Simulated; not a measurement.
# Al3InAs4 and its competing phases

Theory: DFT PBE, scalar-relativistic, plane waves, PAW. Settings: cutoff 420 eV, Γ-centred meshes spaced at most about 0.3 Å⁻¹, and about 0.25 Å⁻¹ or finer for metals (2π included), Gaussian smearing. No spin polarisation.

Formation energies are uncorrected and refer to the elements' standard structures at the same level.

These are static total energies at zero pressure. For metals, differences of a few meV/atom aren't resolved. The reference form of As is held partly by dispersion forces, which this level lacks.

The competitors are the elements and 3 reference phases of this chemical system (from databases or known types: AlAs, In3As, InAs), relaxed at the same level; other known phases may be missing.

The candidate was reached from: Al and In ordered on zinc blende sites.

```
Al In As
1.0
     5.83549    0.00000    0.00000
     0.00000    5.83549    0.00000
     0.00000    0.00000    5.83549
Al In As
3 1 4
Direct
  0.50000 0.00000 0.00000
  0.00000 0.00000 0.50000
  0.00000 0.50000 0.00000
  0.50000 0.50000 0.50000
  0.76063 0.23937 0.76063
  0.76063 0.76063 0.23937
  0.23937 0.23937 0.23937
  0.23937 0.76063 0.76063
```

The lowest competing mixture at this composition:

```json
{"phase": "AlAs", "space group": "F-43m (No. 216)", "source": "COD", "share of atoms": "0.7500", "ΔE_f (eV/atom)": "-0.487"}
{"phase": "InAs", "space group": "F-43m (No. 216)", "source": "Materials Project", "share of atoms": "0.2500", "ΔE_f (eV/atom)": "-0.244"}
```

Problem. What are the hull's energy here, the candidate's formation energy and its margin?

Solution. The hull lies at -0.426 eV/atom, the weighted sum of the last column. The candidate has -0.415 eV/atom, which is 11 meV/atom above it (12 meV/atom from unrounded values). The candidate matches no cell in the subsets of the Crystallography Open Database and the Materials Project at hand. That margin is within the range where metastable phases are often made. Whether it is a true minimum wasn't tested by phonons.
